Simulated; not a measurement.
Co₂Si: from a guess to a relaxed structure

Computed with an electronic-structure code, DFT PBE, scalar-relativistic, plane waves, PAW. Cutoff 420 eV, Gaussian smearing, Γ-centred meshes. Cell and atoms relax first on a coarse mesh, the cell is then made exact in the group found at 0.06 to 0.08 Å, and last on a converged mesh; the steps can't lower the symmetry of their start. Collinear spin, starting moments Co 3.0 (×2) μB.

This trial cell of Co₂Si was written down by chemical analogy (I4/mmm, No. 139). Its size is a guess.

Space group I4/mmm (No. 139). a = 2.840 Å, b = 2.840 Å, c = 8.520 Å, α = 90.00°, β = 90.00°, γ = 90.00°
| atom | site | symmetry | x | y | z |
| --- | --- | --- | --- | --- | --- |
| Co | 4e | 4mm | 0.0000 | 0.0000 | 0.3330 |
| Si | 2a | 4/mmm | 0.0000 | 0.0000 | 0.0000 |

Energies over the elements count from the elements' standard structures at the same level, with no fitted energy shifts.

Task: Where does the relaxation end?

Result: The symmetry stays I4/mmm (No. 139). The volume per atom shrinks by 6.2 %, from 11.5 to 10.7 Å³. The shortest distance goes from 2.46 Å (Co–Co) to 2.35 Å (Co–Si). Conventional cell: a = 2.736 Å, c = 8.617 Å. Co is surrounded by 4 Si at 2.35 Å, 9 Co at 2.55–2.74 Å and 1 Si at 2.98 Å; Si has 8 Co at 2.35 Å, 4 Si at 2.74 Å and 2 Co at 2.98 Å.

Space group I4/mmm (No. 139). a = 2.736 Å, b = 2.736 Å, c = 8.617 Å, α = 90.00°, β = 90.00°, γ = 90.00°
```
atom  site  symmetry       x       y       z
  Co    4e       4mm  0.0000  0.0000  0.3462
  Si    2a     4/mmm  0.0000  0.0000  0.0000
```

Task: Give its energy and gap.

Result: The formation energy is −0.32 eV/atom. The gap on the 18×18×18 mesh of the 3-atom cell is 0 eV (a metal), the net moment per atom is 0.52 μB and the moment by site is Co 0.8 (×2) μB.

The last run used collinear spin and Gaussian smearing of 0.10 eV. The magnetic state reached may not be the lowest. A structure relaxed within its symmetry needn't be a true minimum. Another cell of the same search, in Pnma, lies 126 meV/atom lower, so this cell isn't the stable form at this level. Site moments count only spheres around the atoms; the net moment includes the space between them.

Time and hardware: 3 of the runs behind this (PBE cell relaxation; inputs of 3 to 12 atoms) took 51 s to 4.1 min of wall time each, on 1 to 4 threads of Arm Neoverse V2. Launch command of the longest: `dft run input.yaml --threads 1 --pin off --max-ram 2560MiB --backend cpu --events-out ev --progress --plain --runs-dir out`. The hosts were shared, and the program was a development build.
